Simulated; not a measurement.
A crystal relaxed with r2SCAN in a plane-wave code has space group P-6m2 (No. 187) and a = 3.638 Å, c = 8.769 Å.

| atom | site | x | y | z |
| --- | --- | --- | --- | --- |
| Al | 1d | 0.3333 | 0.6667 | 0.5000 |
| Sc | 1c | 0.3333 | 0.6667 | 0.0000 |
| Sc | 2i | 0.6667 | 0.3333 | 0.7412 |
| Xx | 2h | 0.3333 | 0.6667 | 0.7377 |
| Xx | 1e | 0.6667 | 0.3333 | 0.0000 |
| Xx | 1f | 0.6667 | 0.3333 | 0.5000 |

r2SCAN gives an indirect gap of 1.38 eV, from Γ to K; the least direct gap is 2.09 eV at K. HSE06 gives an indirect gap of 2.14 eV, from Γ to K; the least direct gap is 2.91 eV at K. Meshes: r2SCAN 12×12×4, HSE06 6×6×2. r2SCAN's ε∞ is 6.0 along x and y, 7.0 along z.

**Question.** Which element is Xx?
A. As
B. P
C. Bi
D. N

**Answer.** D. Xx is N: an ordered 8-atom cell of Sc3AlN4 on the wurtzite lattice (P-6m2) (no longer in that coordination). Around Al lie 5 N at 2.08–2.10 Å; around Sc lie 5 N at 2.10–2.30 Å; around Sc lie 5 N at 2.10–2.27 Å; around N lie 1 Al at 2.08 Å and 4 Sc at 2.10–2.30 Å; around N lie 5 Sc at 2.10–2.27 Å; around N lie 3 Al at 2.10 Å and 2 Sc at 2.11 Å.

All values are calculated for a non-magnetic cell, which may be hypothetical.

The meshes of the hybrids are coarse, so their gaps aren't converged to the digits shown.

Cost: 7 timed runs behind this (inputs of 8 atoms) took 5.6 to 59 s of wall time each (median 40 s), on 4 threads of Intel Xeon Platinum 8488C (Sapphire Rapids). For example: r2SCAN single point, 7 s; r2SCAN relaxation, 35 s; HSE06 single point, 58 s. The times give a sense of scale, and aren't a controlled comparison. The hosts were shared, and the program was a development build.
